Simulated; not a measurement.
# How the conductance of Ni/BN/Cu changes with thickness, part 2 of 7

Wanted: T(E), the conductance and its decay constant for Ni/BN/Cu. The lower electrode is Ni fcc(001), the upper one Cu fcc(001); the barrier is BN zinc blende(001) (B and N faces). In the first transport cell, after relaxation, the nearest pair of electrode and barrier is Ni–B at 2.26 Å, at a slant, at the lower face and Cu–N at 2.32 Å, at a slant, at the upper one. All share a net of side 2.567 Å, which strains the lower electrode by +3.1 %, the upper one by +0.0 % and the barrier by +0.0 %, against typed lattice constants near PBE's. The first steps treat the bulk electrodes alone.

PBE DFT, plane waves, PAW files (the session's first sound run).

So far: Starting point; Layer spacing of the electrode, electrode Ni fcc(001), spin collinear.

**3. Layer spacing of the electrode, electrode Cu fcc(001), spin none**

System of this step: Cu. It takes space group Fm-3m (No. 225, cubic). Conventional cell: a = 3.630 Å, b = 3.630 Å, c = 3.630 Å, α = 90.00°, β = 90.00°, γ = 90.00°. Cu has 12 Cu at 2.57 Å nearest.

The electrode is held to the junction's net and relaxed along the normal; its spacing is used for the ideal lead layers.

File input.yaml:

```yaml
crystal:
  lattice:
    - [2.567, 0.0, 0.0]
    - [0.0, 2.567, 0.0]
    - [0.0, 0.0, 3.6297996498]
  atoms:
    - { symbol: Cu, position: [0.0, 0.0, 0.0] }
    - { symbol: Cu, position: [0.5, 0.5, 0.5] }
kpoints:
  mp_grid: { grid: [14, 14, 9] }
scf:
  occupations: { method: fermi_dirac, width: 0.1 }
  max_iter: 150
hamiltonian:
  xc: pbe
relax:
  f_tol: 0.01
  max_steps: 40
  cell: { fix: [a, b, angles] }
```

Launch:

```bash
$ dft run input.yaml --threads 4 --pin off --max-ram 12288MiB --backend cpu --events-out ev --progress --plain --runs-dir out
```

Numbers of over 12 decimals in the logs are rounded to 6 here.

What it wrote:

```text
[...]
Crystal: 2 atoms, lattice volume = 23.919 Å³
Basis set: ecut = 420 eV, 481 PW (Γ), exchange–correlation on 36×36×50 points (8 copies of the dense FFT grid, shifted against one another)
Bands: 23, of which v1, the nominal top of the filled ones, is band 19 counted from 1 (18 counted from 0)
Symmetry: 32 space group operations
[...]
k-points: 180 of 1764
[...]
SCF iter   1: F=—  HF=-13250.359682 eV  |F-HF|=—  |Δ(HF+E_count)|=         —  Δρ=7.13e-4  dr2=2.55e-5  ethr=1.77e-3  ⟨swp⟩=4.9  Hψ=15039  notcnv=0
[...]
SCF iter   6: F=-13250.360044 eV  HF=-13250.360044 eV  |F-HF|=7.28e-12  |Δ(HF+E_count)|=   1.08e-9  Δρ=2.59e-7  dr2=8.90e-12  ethr=1.43e-12  ⟨swp⟩=1.7  Hψ=12654  notcnv=0
SCF 1 converged in 6 iterations: F = -13250.360044 eV  dr2 = 8.90e-12
[...]
relax step   1: F+E_penalty+E_count = -13250.36004403 eV  Δ(F+E_penalty+E_count) = +0.000e0 eV  max|allowed force component| = 9.762e-30 eV/Å  Δτ_max = 0.0000 Å  P = -0.041 GPa  Ω = 23.919 Å³  fix = [a, b, alpha, beta, gamma]  reactions: a +0.088, b +0.088 GPa  (6 SCF iters, dr2 threshold 1.00e-7 eV, accepted)
Crystal: 2 atoms, lattice volume = 23.903 Å³
[...]
SCF iter   6: F=-13250.360079 eV  HF=-13250.360079 eV  |F-HF|=0.00e0  |Δ(HF+E_count)|=  1.09e-11  Δρ=4.04e-8  dr2=1.60e-13  ethr=1.00e-12  ⟨swp⟩=1.0  Hψ=9028  notcnv=0
SCF 2 converged in 6 iterations: F = -13250.360079 eV  dr2 = 1.60e-13
relax step   2: F+E_penalty+E_count = -13250.36007876 eV  Δ(F+E_penalty+E_count) = -3.473e-5 eV  max|allowed force component| = 1.479e-29 eV/Å  Δτ_max = 0.0000 Å  P = +0.048 GPa  Ω = 23.903 Å³  energy of the carried Pulay correction = +1.158e-5 eV  fix = [a, b, alpha, beta, gamma]  reactions: a +0.165, b +0.165 GPa  (6 SCF iters, dr2 threshold 2.00e-7 eV, accepted)
Crystal: 2 atoms, lattice volume = 23.879 Å³
[...]
SCF iter   6: F=-13250.360112 eV  HF=-13250.360112 eV  |F-HF|=0.00e0  |Δ(HF+E_count)|=  3.82e-11  Δρ=7.19e-8  dr2=5.25e-13  ethr=1.00e-12  ⟨swp⟩=1.1  Hψ=10660  notcnv=0
SCF 3 converged in 6 iterations: F = -13250.360112 eV  dr2 = 5.25e-13
relax step   3: F+E_penalty+E_count = -13250.36011184 eV  Δ(F+E_penalty+E_count) = -3.308e-5 eV  max|allowed force component| = 1.666e-29 eV/Å  Δτ_max = 0.0000 Å  P = +0.193 GPa  Ω = 23.879 Å³  energy of the carried Pulay correction = +3.037e-5 eV  fix = [a, b, alpha, beta, gamma]  reactions: a +0.289, b +0.289 GPa  (6 SCF iters, dr2 threshold 8.66e-8 eV, accepted)
[...]
SCF iter   8: F=-13250.360077 eV  HF=-13250.360077 eV  |F-HF|=1.82e-12  |Δ(HF+E_count)|=    0.00e0  Δρ=1.33e-10  dr2=1.24e-18  ethr=1.00e-12  ⟨swp⟩=1.4  Hψ=9696  notcnv=0
SCF 4 converged in 8 iterations: F = -13250.360077 eV  dr2 = 1.24e-18
relax step   4: F+E_penalty+E_count = -13250.36007728 eV  Δ(F+E_penalty+E_count) = +3.457e-5 eV  max|allowed force component| = 3.106e-29 eV/Å  Δτ_max = 0.0000 Å  P = +0.196 GPa  Ω = 23.879 Å³  fix = [a, b, alpha, beta, gamma]  reactions: a +0.291, b +0.291 GPa  stress off target by 5.26e-3 GPa on what of the cell is left free  SCF on the basis re-selected at this cell (its energy is not comparable with the rows above)  (8 SCF iters)
[...]
SCF converged after 8 iterations
Free energy (F): -13250.360077 eV
[...]
Internal energy: -13250.341105 eV  (E = F + TS)
E sigma→0 (E₀):  -13250.350591 eV
Entropy (-TS):   -0.018972 eV (-9.486 meV/atom)
Fermi energy:    16.526661 eV
[...]
--- Stress (GPa, compression-positive) ---
        0.290845       0.000000       0.000000
        0.000000       0.290845      -0.000000
        0.000000      -0.000000       0.005255
  P = ⅓ Tr σ = 0.1956 GPa (1.956 kbar)
--- Relaxed structure (3 steps of the walk, 3 accepted, 1 SCFs on fresh bases) ---
[...]
cell:  # Å, volume = 23.8786 Å³
    - [2.567, 0, 0]
    - [0, 2.567, 0]
    - [0, 0, 3.623743]
  atoms:
    - { symbol: Cu, position: [0.0, 0.0, 0.0] }
    - { symbol: Cu, position: [0.500000, 0.500000, 0.5] }
```

It took 2.9 s on 4 threads of Intel Xeon Platinum 8559C (Emerald Rapids), shared host; peak memory 0.45 GiB.

Relaxation path:

| step | energy less that of the first step (eV) | largest force component (eV/Å) | pressure (GPa) | volume (Å³) |
| --- | --- | --- | --- | --- |
| 1 | 0.0000 | 0.0000 | -0.04 | 23.92 |
| 2 | 0.0000 | 0.0000 | 0.05 | 23.90 |
| 3 | -0.0001 | 0.0000 | 0.19 | 23.88 |
| 4* | 0.0000 | 0.0000 | 0.20 | 23.88 |

Relaxation steps marked * repeat the geometry before them on a plane-wave basis chosen anew for their cell, so energy and pressure can jump there.

The run keeps the 32 symmetry operations that it works with, so distortions that break them were not tested.

| cell as run | before | after | change |
| --- | --- | --- | --- |
| a (Å) | 2.567 | 2.567 | +0.0 % |
| b (Å) | 2.567 | 2.567 | +0.0 % |
| c (Å) | 3.630 | 3.624 | -0.2 % |
| volume (Å³/atom) | 11.96 | 11.94 | -0.2 % |

Final coordinates:

```cif
data_structure
_symmetry_space_group_name_H-M 'P 1'
_symmetry_Int_Tables_number 1
_cell_length_a 2.5670
_cell_length_b 2.5670
_cell_length_c 3.6237
_cell_angle_alpha 90.000
_cell_angle_beta 90.000
_cell_angle_gamma 90.000
_cell_volume 23.88
loop_
_atom_site_label
_atom_site_type_symbol
_atom_site_fract_x
_atom_site_fract_y
_atom_site_fract_z
_atom_site_occupancy
Cu1 Cu 0.00000 0.00000 0.00000 1
Cu2 Cu 0.50000 0.50000 0.50000 1
```

Numbers from this step:

```
free energy  : -13250.3601 eV
Fermi energy : 16.53 eV
pressure     : 0.1956 GPa
```

The cell shrank by 0.2 % in volume.

**4. Relaxing the interfaces**

System of this step: Ni/BN/Cu. The cell holds 18 atoms: 4 Ni, 5 B, 5 N and 4 Cu. Cell: a = 2.567 Å, b = 2.567 Å, c = 36.990 Å, α = 90.0°, β = 90.0°, γ = 90.0°. Vacuum lies along c.

Tunnelling depends exponentially on distance, so the interfaces are relaxed first. A short slab in vacuum serves: only the barrier and the layers next to it are taken over, and later cells can add or drop layers in the barrier's middle. The dipole correction removes the field that unlike faces would set up across the vacuum.

File input.yaml:

```yaml
crystal:
  lattice:
    - [2.567, 0.0, 0.0]
    - [0.0, 2.567, 0.0]
    - [0.0, 0.0, 36.9904684617]
  atoms:
    - { symbol: Ni, position: [0.5, 0.5, 0.2162719298], spin: 0.7 }
    - { symbol: Ni, position: [0.0, 0.0, 0.2628082376], spin: 0.7 }
    - { symbol: Ni, position: [0.5, 0.5, 0.3093445454], spin: 0.7 }
    - { symbol: Ni, position: [0.0, 0.0, 0.3558808532], spin: 0.7 }
    - { symbol: B, position: [0.5, 0.5, 0.3860107852] }
    - { symbol: "N", position: [0.0, 0.5, 0.4105427782] }
    - { symbol: B, position: [0.0, 0.0, 0.4350747711] }
    - { symbol: "N", position: [0.5, 0.0, 0.4596067641] }
    - { symbol: B, position: [0.5, 0.5, 0.4841387571] }
    - { symbol: "N", position: [0.0, 0.5, 0.5086707501] }
    - { symbol: B, position: [0.0, 0.0, 0.533202743] }
    - { symbol: "N", position: [0.5, 0.0, 0.557734736] }
    - { symbol: B, position: [0.5, 0.5, 0.582266729] }
    - { symbol: "N", position: [0.0, 0.5, 0.606798722] }
    - { symbol: Cu, position: [0.5, 0.0, 0.6365361123] }
    - { symbol: Cu, position: [0.0, 0.5, 0.6856000983] }
    - { symbol: Cu, position: [0.5, 0.0, 0.7346640842] }
    - { symbol: Cu, position: [0.0, 0.5, 0.7837280702] }
magnetization:
  spin_polarized: true
kpoints:
  mp_grid: { grid: [10, 10, 1] }
scf:
  occupations: { method: fermi_dirac, width: 0.1 }
  max_iter: 150
hamiltonian:
  xc: pbe
efield:
  axis: 3
  dipole_correction: true
relax:
  f_tol: 0.04
  max_steps: 60
output:
  forces: true
```

What it wrote:

```text
[...]
Crystal: 18 atoms, lattice volume = 243.748 Å³
Basis set: ecut = 420 eV, 4815 PW (Γ), exchange–correlation on 36×36×500 points (8 copies of the dense FFT grid, shifted against one another)
Bands: 115, of which v1, the nominal top of the filled ones, is band 94 counted from 1 (93 counted from 0)
Symmetry: 4 space group operations
k-points: 36 of 100
[...]
Starting moments: Σ|m| = 2.8 μB on 4 of 18 sites
[...]
SCF iter   1: F=—  HF=-52569.695726 eV  |F-HF|=—  |Δ(HF+E_count)|=         —  Δρ=1.30e-1 (↑1.27e-1 ↓1.30e-1)  dr2=1.29e3  dr2_m=2.74e-1  M=1.699 μB ∫|m|=1.985 μB  β_m=0.76  ethr=3.10e-3  p=-0.000 e·Å  D=-1.30e-9 V/Å  ΔV_dip=0.00 eV  dr2_dipole=1.21e3  V_vac-E_F(+/−)=5.21/5.21 eV  ⟨swp⟩=7.7  Hψ=36856  notcnv=0  defer=145
[...]
efield: sawtooth ramp at fractional position 0.9500 (placed from the atoms, in the widest stretch of the axis that holds none; the zero of the levels goes with the place), width 0.1000; the density the first Hamiltonian is built on has a dipole p = -0.000 e·Å; the dipole correction subtracts the counter field D = -1.30e-9 V/Å, which shifts the + side's vacuum level by +0.00 eV against the − side's; the planar-averaged density in the ramp window peaks in size at 2.3e-5 e/Å³
[...]
spin=Collinear: LDOS preconditioning applied to the charge; magnetization (m = ρ↑ − ρ↓) channel mixes plain (no charge-response kernel on spin).
SCF iter   2: F=—  HF=-52563.390878 eV  |F-HF|=—  |Δ(HF+E_count)|=    6.30e0  Δρ=5.99e-2 (↑5.99e-2 ↓5.96e-2)  dr2=4.53e2  dr2_m=3.07e-2  M=1.823 μB ∫|m|=2.106 μB  β_m=0.35  ethr=3.10e-3  p=-0.002 e·Å  D=-1.44e-3 V/Å  ΔV_dip=0.05 eV  dr2_dipole=4.24e2  V_vac-E_F(+/−)=5.19/5.14 eV  ⟨swp⟩=3.0  Hψ=19081  notcnv=0  defer=521
density mixer auto → msr1: a metal under ldos (density of states about μ 2.67 of a free-electron gas's, 74 screened modes)
SCF iter   3: F=—  HF=-52566.155908 eV  |F-HF|=—  |Δ(HF+E_count)|=    2.77e0  Δρ=6.89e-2 (↑6.89e-2 ↓6.84e-2)  dr2=1.90e2  dr2_m=5.08e-2  M=1.821 μB ∫|m|=2.156 μB  β_m=0.30  ethr=3.10e-3  p=0.011 e·Å  D=7.89e-3 V/Å  ΔV_dip=-0.29 eV  dr2_dipole=1.57e2  V_vac-E_F(+/−)=4.35/4.65 eV  ⟨swp⟩=3.0  Hψ=17690  notcnv=0  defer=634
[...]
SCF iter  16: F=-52564.595170 eV  HF=-52564.595182 eV  |F-HF|=1.18e-5  |Δ(HF+E_count)|=   8.21e-7  Δρ=2.29e-5 (↑1.18e-5 ↓2.29e-5)  dr2=7.73e-6  dr2_m=1.05e-7  M=2.060 μB ∫|m|=2.326 μB  ethr=1.50e-8  p=0.011 e·Å  D=8.17e-3 V/Å  ΔV_dip=-0.30 eV  dr2_dipole=4.91e-6  V_vac-E_F(+/−)=4.51/4.81 eV  ⟨swp⟩=3.0  Hψ=25984  notcnv=0
SCF 1 converged in 16 iterations: F = -52564.595170 eV  dr2 = 7.73e-6
[...]
relax step   1: F+E_penalty+E_count = -52564.59517049 eV  Δ(F+E_penalty+E_count) = +0.000e0 eV  max|allowed force component| = 1.599e0 eV/Å  Δτ_max = 0.0000 Å  (16 SCF iters, dr2 threshold 4.00e-5 eV, accepted)
[...]
SCF iter   1: F=—  HF=-52564.914349 eV  |F-HF|=—  |Δ(HF+E_count)|=         —  Δρ=8.67e-3 (↑8.21e-3 ↓8.67e-3)  dr2=4.36e-1  dr2_m=7.35e-2  M=2.018 μB ∫|m|=2.283 μB  β_m=1.00  ethr=2.27e-4  p=0.011 e·Å  D=8.17e-3 V/Å  ΔV_dip=-0.30 eV  dr2_dipole=2.62e-1  V_vac-E_F(+/−)=4.53/4.84 eV  ⟨swp⟩=1.1  Hψ=34199  notcnv=0  defer=652
efield: sawtooth ramp at fractional position 0.9500 (handed on by an earlier solve), width 0.1000; the density the first Hamiltonian is built on has a dipole p = 0.011 e·Å; the dipole correction subtracts the counter field D = 8.17e-3 V/Å, which shifts the + side's vacuum level by -0.30 eV against the − side's; the planar-averaged density in the ramp window peaks in size at 9.7e-6 e/Å³
[...]
SCF iter   2: F=—  HF=-52564.909547 eV  |F-HF|=—  |Δ(HF+E_count)|=   4.80e-3  Δρ=3.75e-3 (↑3.75e-3 ↓3.67e-3)  dr2=1.24e-1  dr2_m=3.17e-4  M=2.035 μB ∫|m|=2.300 μB  β_m=0.34  ethr=2.27e-4  p=0.013 e·Å  D=9.68e-3 V/Å  ΔV_dip=-0.36 eV  dr2_dipole=5.06e-2  V_vac-E_F(+/−)=4.50/4.86 eV  ⟨swp⟩=2.0  Hψ=9000  notcnv=0  defer=688
[...]
SCF iter   9: F=-52564.892472 eV  HF=-52564.892474 eV  |F-HF|=2.41e-6  |Δ(HF+E_count)|=   7.33e-7  Δρ=2.56e-5 (↑1.70e-5 ↓2.56e-5)  dr2=5.53e-6  dr2_m=2.57e-7  M=2.054 μB ∫|m|=2.319 μB  ethr=1.89e-8  p=0.011 e·Å  D=8.19e-3 V/Å  ΔV_dip=-0.30 eV  dr2_dipole=3.44e-7  V_vac-E_F(+/−)=4.51/4.81 eV  ⟨swp⟩=3.0  Hψ=26426  notcnv=0
SCF 2 converged in 9 iterations: F = -52564.892472 eV  dr2 = 5.53e-6
relax step   2: F+E_penalty+E_count = -52564.89247151 eV  Δ(F+E_penalty+E_count) = -2.973e-1 eV  max|allowed force component| = 1.253e0 eV/Å  Δτ_max = 0.1156 Å  (9 SCF iters, dr2 threshold 1.00e-4 eV, accepted)
[...]
SCF iter  10: F=-52565.141266 eV  HF=-52565.141321 eV  |F-HF|=5.50e-5  |Δ(HF+E_count)|=   4.19e-6  Δρ=7.03e-5 (↑2.60e-5 ↓7.03e-5)  dr2=5.81e-5  dr2_m=2.21e-6  M=2.078 μB ∫|m|=2.344 μB  ethr=1.26e-8  p=0.011 e·Å  D=8.05e-3 V/Å  ΔV_dip=-0.30 eV  dr2_dipole=7.79e-8  V_vac-E_F(+/−)=4.52/4.81 eV  ⟨swp⟩=2.3  Hψ=27274  notcnv=0
SCF 3 converged in 10 iterations: F = -52565.141266 eV  dr2 = 5.81e-5
relax step   3: F+E_penalty+E_count = -52565.14126616 eV  Δ(F+E_penalty+E_count) = -2.488e-1 eV  max|allowed force component| = 2.556e-1 eV/Å  Δτ_max = 0.1927 Å  (10 SCF iters, dr2 threshold 9.81e-5 eV, accepted)
[...]
relax step   4: F+E_penalty+E_count = -52565.15173947 eV  Δ(F+E_penalty+E_count) = -1.047e-2 eV  max|allowed force component| = 7.786e-2 eV/Å  Δτ_max = 0.0550 Å  (11 SCF iters, dr2 threshold 4.08e-6 eV, accepted)
[...]
relax step   5: F+E_penalty+E_count = -52565.15007280 eV  Δ(F+E_penalty+E_count) = +1.667e-3 eV  max|allowed force component| = 2.156e-1 eV/Å  Δτ_max = 0.0177 Å  (13 SCF iters, rejected (line search))
SCF iter   1: F=—  HF=-52565.153093 eV  |F-HF|=—  |Δ(HF+E_count)|=         —  Δρ=5.40e-4 (↑5.14e-4 ↓5.40e-4)  dr2=1.49e-3  dr2_m=1.20e-4  M=2.100 μB ∫|m|=2.370 μB  β_m=1.00  ethr=7.74e-6  p=0.011 e·Å  D=8.05e-3 V/Å  ΔV_dip=-0.30 eV  dr2_dipole=7.98e-6  V_vac-E_F(+/−)=4.52/4.82 eV  ⟨swp⟩=3.0  Hψ=15624  notcnv=0  defer=718
[...]
SCF iter  11: F=-52565.152531 eV  HF=-52565.152531 eV  |F-HF|=2.75e-8  |Δ(HF+E_count)|=   2.02e-8  Δρ=2.28e-6 (↑1.41e-6 ↓2.28e-6)  dr2=2.71e-8  dr2_m=1.43e-9  M=2.099 μB ∫|m|=2.368 μB  ethr=2.08e-11  p=0.011 e·Å  D=8.01e-3 V/Å  ΔV_dip=-0.30 eV  dr2_dipole=1.20e-10  V_vac-E_F(+/−)=4.52/4.82 eV  ⟨swp⟩=2.5  Hψ=28205  notcnv=0
SCF 6 converged in 11 iterations: F = -52565.152531 eV  dr2 = 2.71e-8
relax step   6: F+E_penalty+E_count = -52565.15253133 eV  Δ(F+E_penalty+E_count) = -7.919e-4 eV  max|allowed force component| = 9.483e-3 eV/Å  Δτ_max = 0.0084 Å  (11 SCF iters, accepted)
SCF converged after 11 iterations
Magnetization: 2.0991 μB (95.0495 up, 92.9505 down)
Absolute magnetization: 2.3704 μB (∫|ρ↑−ρ↓|, with the PAW one-centre terms)
[...]
Per-site moments (μB) at R_I (Å): [(0.780937, 1.003675), (0.706576, 1.003675), (0.621469, 1.023723), (0.105937, 0.932912), (1.71992712789817e-5, 0.653988), (-1.7450944052056934e-5, 0.652945), (-8.019387222260414e-5, 0.643978), (6.417919352563569e-5, 0.643978), (1.3784202518297634e-5, 0.644393), (1.3555087819587317e-5, 0.644393), (-1.1217816111437535e-6, 0.643336), (7.368923177356069e-6, 0.643336), (-2.921278985893362e-7, 0.637328), (-1.4328422429667156e-5, 0.637328), (-1.3483362957351163e-5, 0.955803), (-6.382875887778988e-7, 1.058186), (-1.3385158106321463e-8, 1.042367), (-1.4742154188700942e-7, 1.042367)]
Free energy (F): -52565.152531 eV
[...]
Internal energy: -52564.895352 eV  (E = F + TS)
E sigma→0 (E₀):  -52565.023942 eV
Entropy (-TS):   -0.257179 eV (-14.288 meV/atom)
Fermi energy:    7.758557 eV
Dipole field:    D = 0.007997 V/Å  (p = 0.010772 e·Å, saw-weighted, corrected)
Work function:   Φ+ = 4.5191 eV   Φ− = 4.8150 eV
Levels:          The Fermi level and band energies are counted from a zero that moves with the ramp; work functions are not
[...]
--- Forces (eV/Å), atoms counted from 1 ---
  atom   1  Ni    -0.00000000     0.00000000    -0.00340874
  atom   2  Ni     0.00000000     0.00000000     0.00326265
  atom   3  Ni     0.00000000     0.00000000     0.00303174
  atom   4  Ni    -0.00000000     0.00000000    -0.00110926
  atom   5  B      0.00000000     0.00000000     0.00241614
  atom   6  N      0.00000000     0.00000000     0.00252110
  atom   7  B     -0.00000000     0.00000000    -0.00826566
  atom   8  N      0.00000000     0.00000000     0.00483672
  atom   9  B      0.00000000     0.00000000     0.00041083
  atom  10  N     -0.00000000     0.00000000    -0.00187759
  atom  11  B     -0.00000000     0.00000000    -0.00241715
  atom  12  N      0.00000000     0.00000000     0.00469683
  atom  13  B     -0.00000000     0.00000000    -0.00251633
  atom  14  N      0.00000000     0.00000000     0.00287834
  atom  15  Cu     0.00000000     0.00000000     0.00225241
  atom  16  Cu    -0.00000000     0.00000000    -0.00948249
  atom  17  Cu    -0.00000000     0.00000000    -0.00002804
  atom  18  Cu     0.00000000     0.00000000     0.00280161
  max |Σ_I F_I| component: 3.12e-6 eV/Å
--- Relaxed structure (6 steps of the walk, 5 accepted, 0 SCFs on fresh bases) ---
  F+E_penalty+E_count = -52565.15253133 eV   max|allowed force component| = 9.483e-3 eV/Å
  atoms:
    - { symbol: Ni, position: [0.500000, 0.500000, 0.211505] }
    - { symbol: Ni, position: [-1.799524387088572e-17, 0.0, 0.255309] }
    - { symbol: Ni, position: [0.500000, 0.500000, 0.301063] }
    - { symbol: Ni, position: [-1.8329742938939745e-17, 0.0, 0.348243] }
    - { symbol: B, position: [0.500000, 0.500000, 0.384715] }
    - { symbol: N, position: [-1.6019472143263908e-18, 0.500000, 0.409875] }
    - { symbol: B, position: [-3.73438822276466e-19, 0.0, 0.434919] }
    - { symbol: N, position: [0.500000, 0.0, 0.458945] }
    - { symbol: B, position: [0.500000, 0.500000, 0.483851] }
    - { symbol: N, position: [-1.7902569830416016e-18, 0.500000, 0.507925] }
    - { symbol: B, position: [-8.509716622868881e-19, 0.0, 0.532848] }
    - { symbol: N, position: [0.500000, 0.0, 0.556800] }
    - { symbol: B, position: [0.500000, 0.500000, 0.582455] }
    - { symbol: N, position: [-2.6190927681743764e-18, 0.500000, 0.605707] }
    - { symbol: Cu, position: [0.500000, 0.0, 0.644642] }
    - { symbol: Cu, position: [2.2189666790385486e-17, 0.500000, 0.694847] }
    - { symbol: Cu, position: [0.500000, 0.0, 0.743852] }
    - { symbol: Cu, position: [1.8361229414728725e-17, 0.500000, 0.791379] }
```

It took 5.1 min on 4 threads; peak memory 1.9 GiB; 19 min of CPU time.

The steps of the relaxation:

| step | energy less that of the first step (eV) | largest force component (eV/Å) |
| --- | --- | --- |
| 1 | 0.0000 | 1.5987 |
| 2 | -0.2973 | 1.2528 |
| 3 | -0.5461 | 0.2556 |
| 4 | -0.5566 | 0.0779 |
| 5 | -0.5549 | 0.2156 |
| 6 | -0.5574 | 0.0095 |

Relaxation step 5 was tried and not accepted.

Forces are held to the 4 operations that the run works with; a distortion that breaks them can't arise in this run.

The atoms that moved most (Å):

| atom | dx | dy | dz | length |
| --- | --- | --- | --- | --- |
| Cu16 | 0.000 | 0.000 | 0.342 | 0.342 |
| Cu17 | 0.000 | 0.000 | 0.340 | 0.340 |
| Ni3 | 0.000 | 0.000 | -0.306 | 0.306 |
| Cu15 | 0.000 | 0.000 | 0.300 | 0.300 |
| Cu18 | 0.000 | 0.000 | 0.283 | 0.283 |
| Ni4 | 0.000 | 0.000 | -0.283 | 0.283 |
| Ni2 | 0.000 | 0.000 | -0.277 | 0.277 |
| Ni1 | 0.000 | 0.000 | -0.176 | 0.176 |

This step gave:

```
free energy               : -52565.1525 eV
Fermi energy              : 7.759 eV
magnetization             : 2.099 μB
absolute magnetization    : 2.370 μB
work function, upper face : 4.519 eV
work function, lower face : 4.815 eV
dipole moment             : 0.01077 e·Å
dipole field              : 0.007997 V/Å
```

The largest force component on a free atom ends at 0.0095 eV/Å. The work functions of the outer faces are 4.81 and 4.52 eV.

[end of part 2 of 7]

[Logs are printed without paths, hosts, clocks, repeated set-up lines and the standing remarks that a program may print on its own settings, such as how far it seeks lower states.]

[Hosts, paths, dates, database ids (printed as entryN), source tags and the programs' standing remarks are cut or masked in the printed files.]
